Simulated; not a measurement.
Theory: DFT PBE, scalar-relativistic, plane waves, PAW. Settings: cutoff 420 eV, Γ-centred meshes spaced at most about 0.3 Å⁻¹, and about 0.25 Å⁻¹ or finer for metals (2π included), Gaussian smearing. No spin polarisation.

Formation energies are uncorrected and refer to the elements' standard structures at the same level (F₂ as a molecule).

Temperature and zero-point effects are left out. Larger cells and other orderings weren't all tried, so the list isn't exhaustive. These runs have no spin–orbit coupling, which can matter for Ta. An odd number of electrons in the primitive cell allows no gap without spin; a larger cell or a magnetic state could open one. The cell is a metal run without spin; a magnetic state may lie lower.

A search for Ta₂F gave 8 distinct relaxed structures. Coordination counts F atoms around Ta (those within 1.25 times the shortest such distance or 1.15 times the sum of covalent radii; the shortest distance is added where it is long for a bond). Cells relaxed within their symmetry can be saddle points.

Question: What is the best candidate for Ta₂F?

Answer: The one with space group C2/m (No. 12), reached from: TeSe2 type (C2), changed on relaxing. It has a = 6.039 Å, b = 2.792 Å, c = 6.134 Å, β = 105.3°, 16.6 Å³/atom, no gap on the mesh. Ta has 2 F at 2.40 Å, 1 Ta at 2.61 Å, 4 Ta at 2.79–2.80 Å and 4 Ta at 3.33 Å; around F lie 4 Ta at 2.40 Å and 2 F at 2.79 Å. Its energy over the elements is −0.56 eV/atom. Whether it is stable depends on the other phases of the system, which aren't compared here. An observed structure of this formula, if there is one, may be missing.

```cif
data_structure
_symmetry_space_group_name_H-M 'C2/m'
_symmetry_Int_Tables_number 12
_cell_length_a 6.0390
_cell_length_b 2.7921
_cell_length_c 6.1340
_cell_angle_alpha 90.000
_cell_angle_beta 105.325
_cell_angle_gamma 90.000
_cell_volume 99.75
loop_
_atom_site_label
_atom_site_type_symbol
_atom_site_symmetry_multiplicity
_atom_site_Wyckoff_symbol
_atom_site_fract_x
_atom_site_fract_y
_atom_site_fract_z
_atom_site_occupancy
Ta1 Ta 4 i 0.59179 0.00000 0.82962 1
F1 F 2 c 0.00000 0.00000 0.50000 1
```

Question: How much higher is the P6/mmm structure with 17.5 Å³/atom and coordination Ta 6 from 3.1 Å (reached from: TbB2 type (P6/mmm))?

Answer: 1.10 eV/atom. It has no gap on its mesh.

Question: How much higher is the P4/mmm structure with 17.7 Å³/atom and coordination Ta 1 (reached from: random cell)?

Answer: 0.35 eV/atom. It has no gap on its mesh.
